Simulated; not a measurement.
# FeF2: the volume at rest

FeF2 in an antiferromagnetic state, starting from this typed cell of 12.19 Å³ an atom.

```
CELL_PARAMETERS angstrom
4.70000 0.00000 0.00000
0.00000 4.70000 0.00000
0.00000 0.00000 3.31000
ATOMIC_POSITIONS crystal
Fe 0.00000 0.00000 0.00000
Fe 0.50000 0.50000 0.50000
F 0.30000 0.30000 0.00000
F 0.70000 0.70000 0.00000
F 0.80000 0.20000 0.50000
F 0.20000 0.80000 0.50000
```

Method (development build): k mesh 4×4×6; fixed occupations; collinear spin from start moments 4.0, -4.0, 0.0, 0.0, 0.0, 0.0 μB (atoms as listed). Cell and atoms are relaxed to zero stress with the symmetry kept and no dispersion correction.

Caveats: coarse k mesh.

What volume results under PBE, and how much do the potentials matter?


```tsv
functional	potentials	cutoff (eV)	volume (Å³/atom)	change (%)
PBE	unnamed code generated PAW	420	12.50	2.6
PBE	unnamed code hand-made PAW	1050	12.50	2.5
PBE	JTH PAW	1500	12.50	2.5
PBE	norm-conserving	1320	12.47	2.3
```
